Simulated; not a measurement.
Theory: DFT PBE, scalar-relativistic, plane waves, PAW. Settings: cutoff 420 eV, Γ-centred meshes spaced at most about 0.3 Å⁻¹, and about 0.25 Å⁻¹ or finer for metals (2π included), Gaussian smearing. No spin polarisation.

Temperature and zero-point effects are left out.

Question: Which of these relaxed structures of NaAl3O is the lowest in energy?
A.

```
CELL_PARAMETERS angstrom
4.43845 0.00000 0.00000
0.00000 4.43845 0.00000
0.00000 0.00000 4.43845
ATOMIC_POSITIONS crystal
Na 0.00000 0.00000 0.00000
Al 0.00000 0.50000 0.50000
Al 0.50000 0.00000 0.50000
Al 0.50000 0.50000 0.00000
O 0.50000 0.50000 0.50000
```

B.

```
CELL_PARAMETERS angstrom
3.01262 -4.52076 0.00000
3.01262 4.52076 0.00000
0.00000 0.00000 3.51476
ATOMIC_POSITIONS crystal
Na 0.50000 0.50000 0.50000
Al 0.00000 0.00000 0.50000
Al 0.50000 0.00000 0.00000
Al 0.00000 0.50000 0.00000
O 0.00000 0.00000 0.00000
```

Answer: B. The other, A, lies 109 meV/atom higher. Forms: B Cmmm; A antiperovskite type, Pm-3m. Counting Al or Na atoms around O (for each partner element, those within 1.25 times its shortest distance or 1.15 times the sum of covalent radii, where it is the nearest in units of that sum or under 1.3; the shortest distance is added where it exceeds 1.18 times the sum of covalent radii): B has O 2; A has O 6 from 2.2 Å. Both come from invented guesses. The lowest form computed isn't among them: it has space group R3m (No. 160), 18.7 Å³/atom and lies 0.38 eV/atom below the best shown.

Cells relaxed within their symmetry can be saddle points. Some types were kept out of the candidates beforehand, so the set may lack a known form.
